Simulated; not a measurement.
Trial structures of In2GeO: starts and ends

Method: DFT PBE, scalar-relativistic, plane waves, PAW. Settings: cutoff 420 eV, Γ-centred meshes spaced at most about 0.3 Å⁻¹, and about 0.25 Å⁻¹ or finer for metals (2π included), Gaussian smearing. No spin polarisation in the final relaxations.

Each guess was relaxed in cell and atoms at zero pressure, within the symmetry of its start. Temperature and zero-point effects are left out. Coordination counts Ge or In atoms around O (for each partner element, those within 1.25 times its shortest distance or 1.15 times the sum of covalent radii, where it is the nearest in units of that sum or under 1.3; the shortest distance is added where it exceeds 1.18 times the sum of covalent radii).

| guess | made from | start group | V start (Å³/atom) | end group | V end (Å³/atom) | coordination at the end | gap on mesh (eV) | E over the lowest end (meV/atom) |
| --- | --- | --- | --- | --- | --- | --- | --- | --- |
| 1 | Eu2PCl type | P4/mmm | 19.1 | P4/mmm | 19.4 | O 6 from 2.7 Å | 0 | 135 |
| 2 | AlGaP2 type | P-4m2 | 21.8 | P-4m2 | 23.2 | O 4 | 0 | 0 |
| 3 | random cell | P-3m1 | 24.3 | P-3m1 | 21.9 | O 2 | 0 | 236 |
| 4 | random cell | P6/mmm | 19.9 | ? | ? | ? | ? | ? |
| 5 | random cell | P6/mmm | 21.8 | P6/mmm | 23.9 | O 2 | 0 | 246 |
| 6 | Ti2ReOs type | P4/mmm | 19.5 | P4/mmm | 19.0 | O 8 from 2.6 Å | 0 | 245 |
| 7 | NbInSe2 type | P-6m2 | 19.5 | P-6m2 | 26.8 | O 2 | 0 | 168 |

Guess 4 as it starts:

```cif
data_structure
_symmetry_space_group_name_H-M 'P6/mmm'
_symmetry_Int_Tables_number 191
_cell_length_a 4.1111
_cell_length_b 4.1111
_cell_length_c 5.4456
_cell_angle_alpha 90.000
_cell_angle_beta 90.000
_cell_angle_gamma 120.000
_cell_volume 79.70
loop_
_atom_site_label
_atom_site_type_symbol
_atom_site_symmetry_multiplicity
_atom_site_Wyckoff_symbol
_atom_site_fract_x
_atom_site_fract_y
_atom_site_fract_z
_atom_site_occupancy
In1 In 2 c 0.33333 0.66667 0.00000 1
Ge1 Ge 1 b 0.00000 0.00000 0.50000 1
O1 O 1 a 0.00000 0.00000 0.00000 1
```

**Question.** Predict the end of this guess and its energy over the lowest end.

**Answer.** It ends in space group P6/mmm (No. 191), with a = 5.374 Å, c = 3.895 Å, 24.4 Å³/atom and no gap. It lies 0.36 eV/atom over the lowest end, above guess 5 and so the highest of the set. Counting Ge or In atoms around O, this end has O 2 and the lowest (guess 2) has O 4.

Space group P6/mmm (No. 191). a = 5.374 Å, b = 5.374 Å, c = 3.895 Å, α = 90.00°, β = 90.00°, γ = 120.00°
```json
{"atom": "In", "site": "2c", "symmetry": "-6m2", "x": "0.3333", "y": "0.6667", "z": "0.0000"}
{"atom": "Ge", "site": "1b", "symmetry": "6/mmm", "x": "0.0000", "y": "0.0000", "z": "0.5000"}
{"atom": "O", "site": "1a", "symmetry": "6/mmm", "x": "0.0000", "y": "0.0000", "z": "0.0000"}
```

Formation energies are uncorrected and refer to the elements' standard structures at the same level (O₂ as a molecule).

**Question.** Is the lowest end bound against the elements?

**Answer.** Yes: its formation energy is −0.36 eV/atom. It lies below the elements, which doesn't yet make it stable against other compounds or structures.

The k mesh leaves some 4 meV/atom of noise in the energy of each metallic cell. No dispersion correction is applied, so the spacing and binding between layers, chains or molecules are poorly described (P4/mmm at 19.0 Å³/atom), and this can change margins and order among such cells. Cells relaxed within their symmetry can be saddle points. A lower structure may well exist outside this small set. Some types were kept out of the candidates beforehand, so the set may lack a known form.

Cost: 7 of the runs behind this (PBE cell relaxation; inputs of 4 atoms) needed 3.2 to 14 min of wall time each (median 5.4 min), on one thread of Intel Xeon at 2.5 GHz (Skylake/Cascade Lake). Launch command: `dft run input.yaml --threads 1 --pin off --max-ram 2560MiB --backend cpu --events-out ev --progress --plain --runs-dir out`. The hosts were shared, so the times are rough. The program was a development build.
